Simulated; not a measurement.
Runs of the program on LiAlH4. The structure is tetragonal, space group P4/mmm (No. 123). Conventional cell: a = 3.322 Å, b = 3.322 Å, c = 5.775 Å, α = 90.00°, β = 90.00°, γ = 90.00°. Li (site symmetry 4/mmm) has 8 H at 2.61 Å as nearest neighbours. Around Al (site symmetry 4/mmm) lie 6 H at 1.66 to 1.75 Å. Around H (site symmetry 4mm) lie 1 Al at 1.75 Å. Around H (site symmetry mmm) lie 2 Al at 1.66 Å. The cell was built by a generator and needn't be a form met in nature.

| level | gap on the mesh (eV) | pressure (GPa) | relaxed volume (Å³/atom) |
| --- | --- | --- | --- |
| RPBE | 2.09 | 0.0 | 10.92 |
| PBEsol | (c) | 0.0 | 10.45 |
| PBE | 1.84 | 0.0 | 10.62 |
| LDA | 1.37 | 0.0 | (a) |
| RPBE+D3(BJ) | (b) | 0.0 | 8.91 |

Alike in all rows: task relaxation of cell and atoms; potentials or basis built-in PAW; no spin polarisation; cell relaxed; k mesh 6 × 6 × 4; cutoff (eV) 420; smearing fermi-dirac 0.05 eV.

Problem. Estimate the missing entries.

Solution. (a) 10.16; (b) 1.62; (c) 1.53.

Caveats: the plane-wave basis is chosen anew once the cell has moved, so the energies of steps on either side of that aren't comparable; the PAW data sets come from PBE, with cores solved anew for the run's functional, which leaves a small shift of forces and pressure (some runs); the volume moved by over 15 % (some runs).

A k mesh can miss the band edges.

Wall time of the runs with 6 atoms in the input: PBE cell relaxation, 1.9 s; PBEsol cell relaxation, 4.2 s; RPBE cell relaxation, 5.2 s; LDA cell relaxation, 6.2 s; RPBE+D3(BJ) cell relaxation, 7.8 s. They ran on 2 threads of AMD EPYC 7R13 (Zen 3). The times give a sense of scale, and aren't a controlled comparison. The hosts were shared with other jobs. The program was a development build.
